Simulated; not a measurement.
# A decomposition energy, worked out: Mg3Cd2S5

These are results of DFT PBE, scalar-relativistic, plane waves, PAW, not measurements. Settings: cutoff 420 eV, Γ-centred meshes spaced at most about 0.3 Å⁻¹ (2π included), Gaussian smearing. No spin polarisation.

The zero of energy is the elements' standard structures at the same level; no fitted shifts are applied.

These are static total energies at zero pressure. The reference form of S is held partly by dispersion forces, which this level lacks.

A trial structure of Mg3Cd2S5 (reached from: Mg and Cd ordered on rock salt sites; relaxed: space group I4/mmm (No. 139), a = 3.781 Å, c = 26.788 Å) has a formation energy of -1.058 eV/atom. At its composition the lowest mixture among the elements and 16 reference phases computed alike (others may be missing) consists of these:

```csv
phase,source,ΔE_f (eV/atom)
CdS (P6_3mc),COD,-0.660
MgS (Fm-3m),textbook type,-1.444
```

Question: Write the balanced decomposition and find its energy per atom, per formula unit and per mole of formula units.

Answer: Balancing Mg, Cd and S gives Mg3Cd2S5 → 2 CdS + 3 MgS. The left side holds 10 atoms, and the products take 4/10 (CdS) and 6/10 (MgS) of them. The mixture therefore lies at 4/10 × (-0.660) + 6/10 × (-1.444) = -1.130 eV/atom. The reaction energy is -1.130 − (-1.058) = -0.072 eV/atom. Times 10 atoms that is -0.720 eV per Mg3Cd2S5, and times 96.485 it is -69 kJ per mole of Mg3Cd2S5. Decomposition is downhill, so the trial structure is unstable against this mixture.
